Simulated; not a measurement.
Method: DFT PBE, scalar-relativistic, plane waves, PAW. Settings: cutoff 420 eV, Γ-centred meshes spaced at most about 0.3 Å⁻¹, and about 0.25 Å⁻¹ or finer for metals (2π included), Gaussian smearing. Spin is collinear in cells that carry moments; the others ran without spin or lost their moments.

All energies are static (0 K, no zero-point motion).

Task: Order these relaxed structures of Sr₂ZrO₃ by energy, lowest first, with the energy over the lowest of them.
A.
(parallel moments up to 0.2 μB)
```cif
data_structure
_symmetry_space_group_name_H-M 'R-3m:H'
_symmetry_Int_Tables_number 166
_cell_length_a 6.0364
_cell_length_b 6.0364
_cell_length_c 9.3467
_cell_angle_alpha 90.000
_cell_angle_beta 90.000
_cell_angle_gamma 120.000
_cell_volume 294.95
loop_
_atom_site_label
_atom_site_type_symbol
_atom_site_symmetry_multiplicity
_atom_site_Wyckoff_symbol
_atom_site_fract_x
_atom_site_fract_y
_atom_site_fract_z
_atom_site_occupancy
Sr1 Sr 6 c 0.33333 0.66667 0.33109 1
Zr1 Zr 3 a 0.00000 0.00000 0.00000 1
O1 O 9 d 0.16667 0.33333 0.83333 1
```

B.
(no moments)
```cif
data_structure
_symmetry_space_group_name_H-M 'Cmmm'
_symmetry_Int_Tables_number 65
_cell_length_a 7.8740
_cell_length_b 7.9984
_cell_length_c 7.2842
_cell_angle_alpha 90.000
_cell_angle_beta 90.000
_cell_angle_gamma 90.000
_cell_volume 458.75
loop_
_atom_site_label
_atom_site_type_symbol
_atom_site_symmetry_multiplicity
_atom_site_Wyckoff_symbol
_atom_site_fract_x
_atom_site_fract_y
_atom_site_fract_z
_atom_site_occupancy
Sr1 Sr 4 h 0.27737 0.00000 0.50000 1
Zr1 Zr 2 b 0.50000 0.00000 0.00000 1
O1 O 4 l 0.50000 0.00000 0.26712 1
O2 O 2 d 0.00000 0.00000 0.50000 1
```

Result: A (0 meV/atom), B (431 meV/atom). Forms: A R-3m; B Cmmm. Counting O atoms around Sr and Zr (those within 1.25 times the shortest such distance or 1.15 times the sum of covalent radii; a plus sign parts nearer from farther groups): A has Sr 3, Zr 6; B has Sr 1+2, Zr 2. Both come from invented guesses. The lowest form computed isn't among them: it has Sr and Zr ordered on rock salt sites, space group P-3m1 (No. 164), 15.1 Å³/atom and lies 0.40 eV/atom below the best shown.

Another magnetic order may lie lower. Cells relaxed within their symmetry can be saddle points. Some candidate types were left out of the draw beforehand, so a known form may be missing.
